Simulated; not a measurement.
**Polymorphs of BaSn4Au**

All numbers below come from an electronic-structure code, DFT PBE, scalar-relativistic, plane waves, PAW. All cells share a 420 eV cutoff and Γ-centred k meshes spaced at most about 0.3 Å⁻¹ (about 0.25 or finer for metals, 2π included). No spin polarisation.

Formation energies are uncorrected and refer to the elements' standard structures at the same level. The references include grey tin.

These are static total energies at zero pressure. Only the structures computed here compete, so a lower one can exist. These runs have no spin–orbit coupling, which can matter for Au.

Invented guesses were relaxed alike, and ends that match in structure were merged. ΔE counts from the first row. Coordination counts all near atoms (those within 1.25 times the shortest distance at each site; a plus sign parts nearer from farther groups; a slash parts the counts of unlike sites). The ends were matched against large subsets of the Crystallography Open Database and the Materials Project, so a missing match doesn't prove that a structure is unreported.

```tsv
#	reached from	type and space group	atoms	Å³/atom	coordination	ΔE (meV/atom)	gap on mesh (eV)	in databases
1	TaVB4 type (P6/mmm)	P6/mmm (No. 191)	6	29.1	Ba 14, Sn 4+3, Au 14	0	0.00	no match
2	random cell	P4/mmm (No. 123)	6	32.0	Ba 8+4, Sn 2+4+1, Au 8	23	0.00	no match
3	TmInCu4 type (F-43m)	F-43m (No. 216)	6	29.8	Ba 16, Sn 6+6, Au 16	135	0.00	no match
4	random cell	P6/mmm (No. 191)	6	47.7	Ba 2, Sn 1/6, Au 2+6	670	0.00	no match
```

The lowest: Space group P6/mmm (No. 191), hexagonal, a = 5.320 Å, c = 7.112 Å. Around Ba lie 2 Au at 3.56 Å and 12 Sn at 3.73 Å; Sn has 1 Sn at 2.90 Å, 3 Sn at 3.07 Å, 3 Au at 3.40 Å and 3 Ba at 3.73 Å; Au is surrounded by 12 Sn at 3.40 Å and 2 Ba at 3.56 Å. Its energy over the elements is −0.28 eV/atom. Whether it is stable depends on the other phases of the system, which aren't compared here. An observed structure of this formula, if there is one, may be missing.

```yaml
crystal:
  lattice:
    - [5.32020, 0.00000, 0.00000]
    - [-2.66010, 4.60743, 0.00000]
    - [0.00000, 0.00000, 7.11182]
  atoms:
    - { symbol: Ba, position: [0.00000, 0.00000, 0.00000] }
    - { symbol: Sn, position: [0.33333, 0.66667, 0.70358] }
    - { symbol: Sn, position: [0.33333, 0.66667, 0.29642] }
    - { symbol: Sn, position: [0.66667, 0.33333, 0.70358] }
    - { symbol: Sn, position: [0.66667, 0.33333, 0.29642] }
    - { symbol: Au, position: [0.00000, 0.00000, 0.50000] }
```

The second: Space group P4/mmm (No. 123), tetragonal, a = 4.544 Å, c = 9.301 Å. Ba has 8 Sn at 3.64 Å and 4 Ba at 4.54 Å; Sn is surrounded by 2 Au at 2.90 Å, 4 Sn at 3.21 Å, 1 Sn at 3.62 Å and 2 Ba at 3.64 Å; Au has 8 Sn at 2.90 Å. Counting all near atoms, the first has Ba 14, Sn 4+3, Au 14 and the second has Ba 8+4, Sn 2+4+1, Au 8. Cells relaxed within their symmetry can be saddle points.

```
Ba Sn Au
1.0
     4.54448    0.00000    0.00000
     0.00000    4.54448    0.00000
     0.00000    0.00000    9.30131
Ba Sn Au
1 4 1
Direct
  0.50000 0.50000 0.00000
  0.00000 0.50000 0.30566
  0.50000 0.00000 0.30566
  0.00000 0.50000 0.69434
  0.50000 0.00000 0.69434
  0.00000 0.00000 0.50000
```

Some types were kept out of the candidates beforehand, so the set may lack a known form.
